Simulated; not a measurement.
Computed with DFT PBE, scalar-relativistic, plane waves, PAW. Each cell gets a short relaxation within its symmetry: 420 eV, a coarse mesh through Γ, smearing of 0.2 eV, at most 16 steps to 0.08 eV/Å and 0.8 GPa. No spin polarisation. Energies are free energies per atom, good to about 0.1 eV/atom between metallic cells, end volumes are rough, and groups of ends are read at 0.1 Å.

Two unrelaxed guesses for SnBi4Te:

A.

```yaml
crystal:
  lattice:
    - [3.26541, 1.88529, 5.94177]
    - [-3.26541, 1.88529, 5.94177]
    - [0.00000, -3.77058, 5.94177]
  atoms:
    - { symbol: Sn, position: [0.00000, 0.00000, 0.00000] }
    - { symbol: Bi, position: [0.24520, 0.24520, 0.24520] }
    - { symbol: Bi, position: [0.75480, 0.75480, 0.75480] }
    - { symbol: Bi, position: [0.35473, 0.35473, 0.35473] }
    - { symbol: Bi, position: [0.64527, 0.64527, 0.64527] }
    - { symbol: Te, position: [0.50000, 0.50000, 0.50000] }
```

B.

```yaml
crystal:
  lattice:
    - [3.11378, 1.79774, 5.49711]
    - [-3.11378, 1.79774, 5.49711]
    - [0.00000, -3.59548, 5.49711]
  atoms:
    - { symbol: Sn, position: [0.37138, 0.37138, 0.37138] }
    - { symbol: Bi, position: [0.36838, 0.86655, 0.36838] }
    - { symbol: Bi, position: [0.36838, 0.36838, 0.86655] }
    - { symbol: Bi, position: [0.86655, 0.36838, 0.36838] }
    - { symbol: Bi, position: [0.77507, 0.77507, 0.77507] }
    - { symbol: Te, position: [0.00025, 0.00025, 0.00025] }
```

**Question.** Which is lower as given, and which after relaxing?

**Answer.** As given, B is lower by 4.09 eV/atom. Relaxed, A is lower by 0.19 eV/atom, so the order turns round. A goes from R-3m at 36.6 Å³/atom to R-3m at 32.5 Å³/atom and gains 4.45 eV/atom. B goes from R3m at 30.8 Å³/atom to R3m at 34.5 Å³/atom and gains 0.17 eV/atom. The closest pair in A goes from Bi–Bi at 1.95 Å to Bi–Bi at 3.25 Å. The closest pair in B goes from Bi–Bi at 3.10 Å to Bi–Te at 2.85 Å. At the end: counting Bi or Sn atoms around Te (for each partner element, those within 1.25 times its shortest distance or 1.15 times the sum of covalent radii, where it is the nearest in units of that sum or under 1.3), A has Te 8 and B has Te 1.

Spin–orbit coupling, which can matter for Bi and Te, is left out.

Cost: of two of the runs behind this (PBE cell relaxation; inputs of 6 atoms), the shorter took 93 s of wall time and the longer 1.7 min, on one thread of Intel Xeon Platinum 8259CL (Skylake/Cascade Lake). Launch command: `dft run input.yaml --threads 1 --pin off --max-ram 2560MiB --backend cpu --events-out ev --progress --plain --runs-dir out`. The hosts were shared with other jobs. The program was a development build.
